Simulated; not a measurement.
**In2AsN (ordering on zincblende) by several functionals**

All numbers come from an electronic-structure code. No spin polarisation and no zero-point or thermal motion; the cell was built from a prototype and may be hypothetical.

Structure: In2AsN, ordered on the zincblende lattice (I-42d) with 8 atoms a cell, at its r2SCAN minimum. It is tetragonal, I-42d (No. 122); a = 5.583 Å, c = 10.812 Å in the conventional setting, 21.06 Å³ an atom. Around N lie 4 In at 2.20 Å; around In lie 2 N at 2.20 Å and 2 As at 2.62 Å; around As lie 4 In at 2.62 Å.

```
CELL_PARAMETERS angstrom
-2.79128 2.79128 5.40587
2.79128 -2.79128 5.40587
2.79128 2.79128 -5.40587
ATOMIC_POSITIONS crystal
N 0.00000 0.00000 0.00000
In 0.62500 0.69074 0.56574
N 0.25000 0.75000 0.50000
In 0.94074 0.37500 0.06574
As 0.50000 0.50000 0.00000
In 0.12500 0.05926 0.43426
As 0.75000 0.25000 0.50000
In 0.30926 0.87500 0.93426
```

Relaxed lattice by functional, symmetry kept:
```
functional  k mesh  a (Å)   c (Å)  volume (Å³/atom)
       PBE   6×6×6  5.652  10.899             21.76
    r2SCAN   6×6×6  5.583  10.812             21.06
```

On this one geometry the levels give:
```csv
level,k mesh,gap (eV),kind,edges,least direct gap (eV)
PBE,6×6×6,0.01,indirect,S₀–Γ (0.90) → Γ,0.03
r2SCAN,6×6×6,0.01,indirect,S₀–Γ (0.90) → Γ,0.17
HSE06,4×4×4,0.02,direct,Γ,0.02
```
All runs use a smearing of 0.02 eV.
Wave cutoffs: 420 eV, 500 eV (r2SCAN).
Points off the special ones are mesh points or PBE's searched band edges, reused at the other levels.

With HSE06 the gap is 0.02 eV and direct, at Γ. (This is within a few times the smearing of 0.02 eV, so the filling near the edges can be smeared.) With r2SCAN, at Γ the top three valence levels group as 2+1 from the top, spread over 35 meV.

Direct and least gap lie within 0.04 eV at some levels, so the kind of gap isn't settled.

No spin-orbit coupling is included; it can move band edges with weight on the heavy atoms by tenths of an eV.

Gaps or overlaps of about a tenth of an eV are at the limit of these meshes: between the points read a gap can be smaller or closed.

The meshes of the hybrids are coarse, so their gaps aren't converged to the digits shown.

The splittings at Γ are without spin-orbit coupling, which regroups them where it is of like size or larger.

Wall time of the runs with 8 atoms in the input: r2SCAN single point, 24 s on 2 threads; PBE band structure, 25 s on 2 threads; r2SCAN relaxation, 86 s on 2 threads; PBE relaxation, 86 s on 2 threads; HSE06 single point, 91 s on one NVIDIA H100 GPU, with 2 threads. They ran on 2 threads of AMD EPYC 7R13 (Zen 3), plus one NVIDIA H100 GPU for one of the runs. This isn't a like-for-like benchmark. The hosts were shared with other jobs. The program was a development build.
